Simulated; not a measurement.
These are results of an electronic-structure code, DFT PBE, scalar-relativistic, plane waves, PAW, not measurements. Settings: cutoff 420 eV, Γ-centred meshes spaced at most about 0.3 Å⁻¹, and about 0.25 Å⁻¹ or finer for metals (2π included), Gaussian smearing. Spin is collinear in cells that carry moments; the others ran without spin or lost their moments.

Each guess is relaxed in cell and atoms at zero pressure, on a coarse mesh first where it starts far from rest and then on a converged one. The steps can't lower the symmetry of the start, but it can rise. Energies are static (0 K, no zero-point motion).

Two unrelaxed guesses for MnSi₄C:

Guess 1. (collinear spin from parallel moments)

```xyz
6
Lattice="3.6074 0.0000 0.0000 0.0000 3.6074 0.0000 0.0000 0.0000 5.3816" Properties=species:S:1:pos:R:3 pbc="T T T"
Mn    1.8037    1.8037    2.6908
Si    0.0000    1.8037    4.1142
Si    1.8037    0.0000    4.1142
Si    0.0000    1.8037    1.2675
Si    1.8037    0.0000    1.2675
C     0.0000    0.0000    0.0000
```

Guess 2. (collinear spin from parallel moments)

```xyz
6
Lattice="0.0000 3.3945 3.3945 3.3945 0.0000 3.3945 3.3945 3.3945 0.0000" Properties=species:S:1:pos:R:3 pbc="T T T"
Mn    1.6972    1.6972    1.6972
Si    4.2505    2.5385    2.5385
Si    2.5385    4.2505    2.5385
Si    2.5385    2.5385    4.2505
Si    4.2505    4.2505    4.2505
C     0.0000    0.0000    0.0000
```

Task: Do they relax into the same structure? If not, which is lower?

Result: No. Guess 1 ends lower, by 0.93 eV/atom. Guess 1: P4/mmm at 11.7 Å³/atom → P4/mmm at 12.3 Å³/atom; Guess 2: F-43m at 13.0 Å³/atom → F-43m at 13.7 Å³/atom. Counting C or Si atoms around Mn (for each partner element, those within 1.25 times its shortest distance or 1.15 times the sum of covalent radii, where it is the nearest in units of that sum or under 1.3), the end of guess 1 has Mn 8 and the end of guess 2 has Mn 12. The end of guess 1 holds Si–Si chains (shortest 2.50 Å); the end of guess 2 holds Si–Si bonds in all directions (shortest 2.43 Å). End of guess 1. Conventional cell: a = 3.836 Å, c = 5.010 Å. Around Mn lie 8 Si at 2.29 Å; Si is surrounded by 2 C at 2.29 Å, 2 Mn at 2.29 Å, 2 Si at 2.50–2.51 Å and 4 Si at 2.71 Å; C is surrounded by 8 Si at 2.29 Å. End of guess 2. Conventional cell: a = 6.896 Å. Mn has 12 Si at 2.86 Å and 4 C at 2.99 Å; Si is surrounded by 6 Si at 2.43–2.45 Å, 3 C at 2.86 Å and 3 Mn at 2.86 Å; C is surrounded by 12 Si at 2.86 Å and 4 Mn at 2.99 Å.

Ends held by symmetry can be saddle points. Even the lowest of the cells shown lies +0.28 eV/atom against the elements. The magnetic state reached may not be the lowest. Some types were kept out of the candidates beforehand, so the set may lack a known form.
